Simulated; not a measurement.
The cell is a MoS2 bilayer, stacking AA'; cell and atoms were relaxed with r2SCAN+rVV10. In-plane lattice: a = 3.172 Å, b = 3.172 Å, γ = 120.0°; thickness between the outer nuclei 9.34 Å. Mo is surrounded by 6 S at 2.40 Å; S is surrounded by 3 Mo at 2.40 Å.

```yaml
crystal:
  lattice:
    - [3.17241, 0.00000, 0.00000]
    - [-1.58620, 2.74739, 0.00000]
    - [0.00000, 0.00000, 43.38004]
  atoms:
    - { symbol: Mo, position: [0.33333, 0.66667, 0.25088] }
    - { symbol: S, position: [0.66667, 0.33333, 0.28676] }
    - { symbol: S, position: [0.66667, 0.33333, 0.21503] }
    - { symbol: Mo, position: [0.66667, 0.33333, 0.39457] }
    - { symbol: S, position: [0.33333, 0.66667, 0.43043] }
    - { symbol: S, position: [0.33333, 0.66667, 0.35870] }
```
The sheet repeats along a and b alone.

4 runs of a PAW code on this cell differ in the functional (and in the settings that go with it). Levels are in eV from each run's valence top; v1 is the last filled band, c1 the first empty one.

Run A, mean stress -3.7 N/m (compression positive):
```
point     v4     v3     v2     v1    c1    c2
    Γ  -2.15  -2.03  -0.68   0.00  3.79  3.79
    M  -1.69  -1.61  -1.29  -1.23  3.18  3.21
    K  -2.99  -2.99  -0.48  -0.40  2.39  2.39
```

Run B, mean stress +1.4 N/m (compression positive):
```
point     v4     v3     v2     v1    c1    c2
    Γ  -2.09  -1.85  -0.62   0.00  2.49  2.49
    M  -1.60  -1.52  -1.15  -1.10  1.93  1.95
    K  -2.73  -2.73  -0.53  -0.46  1.31  1.31
```

Run C, mean stress -3.6 N/m (compression positive):
```
point     v4     v3     v2     v1    c1    c2
    Γ  -2.13  -1.99  -0.66   0.00  3.09  3.09
    M  -1.67  -1.58  -1.26  -1.20  2.49  2.51
    K  -2.94  -2.94  -0.48  -0.40  1.73  1.73
```

Run D, mean stress -7.1 N/m (compression positive):
```
point     v4     v3     v2     v1    c1    c2
    Γ  -1.96  -1.74  -0.64   0.00  2.32  2.32
    M  -1.45  -1.37  -1.13  -1.07  1.79  1.81
    K  -2.54  -2.54  -0.53  -0.46  1.21  1.21
```

**Question.** Match the runs to LDA, r2SCAN, HSE06, PBE0.

**Answer.** A is PBE0, B is r2SCAN, C is HSE06, D is LDA. In order of the gap: LDA 1.21, r2SCAN 1.31, HSE06 1.73, PBE0 2.39 eV.

No spin polarisation. The prototype was imposed, so other structures may be more stable.

The runs are scalar-relativistic, without spin-orbit coupling.

The stress of a hybrid is loosely converged in these runs.

The meshes of the hybrids are coarse, so their gaps aren't converged to the digits shown.

Cost: 7 timed runs behind this (inputs of 6 atoms) took 10 s to 3.7 min of wall time each (median 84 s), on 4 threads of Arm Neoverse N1. For example: LDA single point, 10 s; PBE band structure, 13 s; r2SCAN single point, 23 s; r2SCAN+rVV10 relaxation, 3.1 min; HSE06 single point, 3.6 min; PBE0 single point, 3.7 min. Launch command: `dft run input.yaml --threads 4 --pin off --max-ram 5529MiB --backend cpu --events-out ev --progress --plain --runs-dir out`. This isn't a like-for-like benchmark. The hosts were shared with other jobs. The program was a development build.
